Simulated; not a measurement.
Method: DFT PBE, scalar-relativistic, plane waves, PAW. Settings: cutoff 420 eV, Γ-centred meshes spaced at most about 0.3 Å⁻¹, and about 0.25 Å⁻¹ or finer for metals (2π included), Gaussian smearing. No spin polarisation.

These are static total energies at zero pressure.

Two relaxed structures of Ti2Cl:

A.

```xyz
3
Lattice="3.1718 0.0000 0.0000 -1.5859 2.7469 0.0000 0.0000 0.0000 6.0026" Properties=species:S:1:pos:R:3 pbc="T T T"
Ti    0.0000    1.8313    2.0147
Ti    1.5859    0.9156    3.9879
Cl    0.0000    0.0000    0.0000
```

B.

```xyz
6
Lattice="3.1526 0.0000 0.0000 -1.5763 2.7302 0.0000 0.0000 0.0000 11.6166" Properties=species:S:1:pos:R:3 pbc="T T T"
Ti    0.0000    1.8201    4.7904
Ti    0.0000    1.8201    1.0179
Ti    1.5763    0.9101   10.5987
Ti    1.5763    0.9101    6.8261
Cl    0.0000    0.0000    2.9041
Cl    0.0000    0.0000    8.7124
```

Question: Which would you expect to be lower, and how large is the difference?

Answer: B is lower, by 83 meV/atom. A has the anti-cadmium iodide type, space group P-3m1 (No. 164), 17.4 Å³/atom and no gap on its mesh; B has space group P6_3/mmc (No. 194), 16.7 Å³/atom and no gap. The denser one is the lower, and pressure would at first widen the difference. In A, Ti is surrounded by 3 Ti at 2.69 Å, 3 Cl at 2.72 Å and 6 Ti at 3.17 Å; around Cl lie 6 Ti at 2.72 Å and 6 Cl at 3.17 Å. In B, around Ti lie 3 Cl at 2.62 Å, 3 Ti at 2.73 Å and 6 Ti at 3.15 Å; Cl has 6 Ti at 2.62 Å and 6 Cl at 3.15 Å. Both come from invented guesses. The lowest form computed isn't among them: it has space group R-3m (No. 166), 20.0 Å³/atom and lies 234 meV/atom below the best shown.

In P-3m1 an odd number of electrons in the primitive cell allows no gap without spin; a larger cell or a magnetic state could open one. Cells relaxed within their symmetry can be saddle points. Some candidate types were left out of the draw beforehand, so a known form may be missing.
